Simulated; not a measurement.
**Two states of MnSe**

```yaml
crystal:
  lattice:
    - [5.42328, 2.71164, 2.71164]
    - [2.71164, 5.42328, 2.71164]
    - [2.71164, 2.71164, 5.42328]
  atoms:
    - { symbol: Mn, position: [0.00000, 0.00000, 0.00000] }
    - { symbol: Mn, position: [0.50000, 0.50000, 0.50000] }
    - { symbol: Se, position: [0.25000, 0.25000, 0.25000] }
    - { symbol: Se, position: [0.75000, 0.75000, 0.75000] }
```

Single point with PBE, with U_eff = 6.17 eV on Mn d (all-electron-ortho-atomic projectors). Cutoff 420 eV, PAW datasets, 6×6×6 Γ-centred k mesh, fermi-dirac filling (width 0.0281 eV).

State A: Mn1 up, Mn2 up (collinear spin). State B: Mn1 up, Mn2 down (collinear spin).

Question: Compare the two self-consistent states.

Answer: State B is lower by 7.9 meV an atom at zero smearing.

```tsv
state	free energy (meV/atom)	largest moment in a small sphere (μB)	net moment (μB/cell)	gap on mesh (eV)	pressure (GPa)	largest force (eV/Å)
A	7.9	4.61	10.00	0.27	7.6	0.00
B	0.0	4.55	0.00	1.49	6.8	0.00
```

Origin: a known structure type with other elements, at an estimated volume, so it need not be a known compound.

Of two timed runs behind this (inputs of 4 atoms), the shorter took 42 s of wall time and the longer 57 s, on one thread (processor not recorded). The program was a development build.
